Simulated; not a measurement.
## Au, beta-Sn type: geometry optimisation

All numbers below come from DFT, PBEsol, plane waves (420 eV) with PAW, scalar-relativistic. The PAW files were generated under PBE, with cores re-solved for the functional.

k-point mesh 13×13×9, Fermi-Dirac smearing 0.1 eV, no spin polarisation. Cell and atoms relax.

Starting structure:

```yaml
crystal:
  lattice:
    - [-2.5357611069, 2.5357611069, 1.3845255643]
    - [2.5357611069, -2.5357611069, 1.3845255643]
    - [2.5357611069, 2.5357611069, -1.3845255643]
  atoms:
    - { symbol: Au, position: [0.0, 0.0, 0.0] }
    - { symbol: Au, position: [0.75, 0.25, 0.5] }
hamiltonian:
  xc: pbesol
  pseudopotentials:
    kind: paw
    paw:
      Au: "pseudopotentials/Au.paw"
basis:
  ecutwfc: 420
  fft_grid_basis: typed
kpoints:
  mp_grid: { grid: [13, 13, 9], shift: [0, 0, 0] }
magnetization:
  spin_polarized: false
scf:
  occupations: { method: fermi_dirac, width: 0.1 }
relax:
  max_steps: 60
  f_tol: 0.01
  cell: {}
```

Q: What cell does the relaxation end in?

A: Cmcm with a = 2.767 Å, b = 9.065 Å, c = 2.829 Å; 17.74 Å³ per atom against 17.81 at the start (-0.4 %).

The cell has left the beta-Sn structure type; it ends in Cmcm.

Q: How much energy does the relaxation gain?

A: 176.6 meV per atom.

Path of the relaxation (the plane waves are chosen anew near the end, which can shift the energy a little):

```json
{"step": "0", "E − E(final) (meV/atom)": "176.56", "V (Å³/atom)": "17.805", "P (GPa)": "7.73", "max force (eV/Å)": "0.000"}
{"step": "1", "E − E(final) (meV/atom)": "136.63", "V (Å³/atom)": "19.289", "P (GPa)": "-4.66", "max force (eV/Å)": "0.000"}
{"step": "2", "E − E(final) (meV/atom)": "127.14", "V (Å³/atom)": "18.794", "P (GPa)": "-1.36", "max force (eV/Å)": "0.000"}
{"step": "3", "E − E(final) (meV/atom)": "126.27", "V (Å³/atom)": "18.622", "P (GPa)": "-0.04", "max force (eV/Å)": "0.000"}
{"step": "4", "E − E(final) (meV/atom)": "126.25", "V (Å³/atom)": "18.615", "P (GPa)": "0.02", "max force (eV/Å)": "0.001"}
{"step": "5", "E − E(final) (meV/atom)": "126.08", "V (Å³/atom)": "18.606", "P (GPa)": "0.09", "max force (eV/Å)": "0.002"}
{"step": "6", "E − E(final) (meV/atom)": "122.91", "V (Å³/atom)": "18.592", "P (GPa)": "0.12", "max force (eV/Å)": "0.011"}
{"step": "7", "E − E(final) (meV/atom)": "113.74", "V (Å³/atom)": "18.543", "P (GPa)": "0.16", "max force (eV/Å)": "0.005"}
{"step": "8", "E − E(final) (meV/atom)": "97.08", "V (Å³/atom)": "18.409", "P (GPa)": "0.44", "max force (eV/Å)": "0.052"}
{"step": "9", "E − E(final) (meV/atom)": "88.99", "V (Å³/atom)": "18.249", "P (GPa)": "0.77", "max force (eV/Å)": "0.156"}
{"step": "10", "E − E(final) (meV/atom)": "84.20", "V (Å³/atom)": "18.283", "P (GPa)": "0.16", "max force (eV/Å)": "0.043"}
{"step": "11", "E − E(final) (meV/atom)": "73.21", "V (Å³/atom)": "18.159", "P (GPa)": "0.00", "max force (eV/Å)": "0.077"}
{"step": "12", "E − E(final) (meV/atom)": "59.77", "V (Å³/atom)": "17.899", "P (GPa)": "-0.03", "max force (eV/Å)": "0.084"}
{"step": "13", "E − E(final) (meV/atom)": "43.01", "V (Å³/atom)": "17.570", "P (GPa)": "0.18", "max force (eV/Å)": "0.015"}
{"step": "14", "E − E(final) (meV/atom)": "39.42", "V (Å³/atom)": "17.549", "P (GPa)": "0.00", "max force (eV/Å)": "0.133"}
{"step": "15", "E − E(final) (meV/atom)": "38.97", "V (Å³/atom)": "17.645", "P (GPa)": "-1.35", "max force (eV/Å)": "0.011"}
{"step": "16", "E − E(final) (meV/atom)": "38.21", "V (Å³/atom)": "17.555", "P (GPa)": "0.00", "max force (eV/Å)": "0.003"}
{"step": "17", "E − E(final) (meV/atom)": "38.21", "V (Å³/atom)": "17.553", "P (GPa)": "-0.01", "max force (eV/Å)": "0.000"}
{"step": "18", "E − E(final) (meV/atom)": "13.60", "V (Å³/atom)": "17.553", "P (GPa)": "2.44", "max force (eV/Å)": "0.006"}
{"step": "19", "E − E(final) (meV/atom)": "3.26", "V (Å³/atom)": "17.680", "P (GPa)": "0.82", "max force (eV/Å)": "0.001"}
{"step": "20", "E − E(final) (meV/atom)": "0.15", "V (Å³/atom)": "17.696", "P (GPa)": "0.43", "max force (eV/Å)": "0.005"}
{"step": "21", "E − E(final) (meV/atom)": "0.09", "V (Å³/atom)": "17.749", "P (GPa)": "-0.06", "max force (eV/Å)": "0.004"}
{"step": "22", "E − E(final) (meV/atom)": "0.07", "V (Å³/atom)": "17.748", "P (GPa)": "-0.06", "max force (eV/Å)": "0.005"}
{"step": "23", "E − E(final) (meV/atom)": "0.05", "V (Å³/atom)": "17.742", "P (GPa)": "0.00", "max force (eV/Å)": "0.003"}
{"step": "24", "E − E(final) (meV/atom)": "0.00", "V (Å³/atom)": "17.742", "P (GPa)": "0.00", "max force (eV/Å)": "0.003"}
```

The k-point mesh keeps fewer symmetry operations than the starting structure has, so the cell can leave it.

Cost: the PBEsol relaxation behind this (2 atoms in its input) took 87 s of wall time on 2 threads (processor not recorded). The program was a development build.
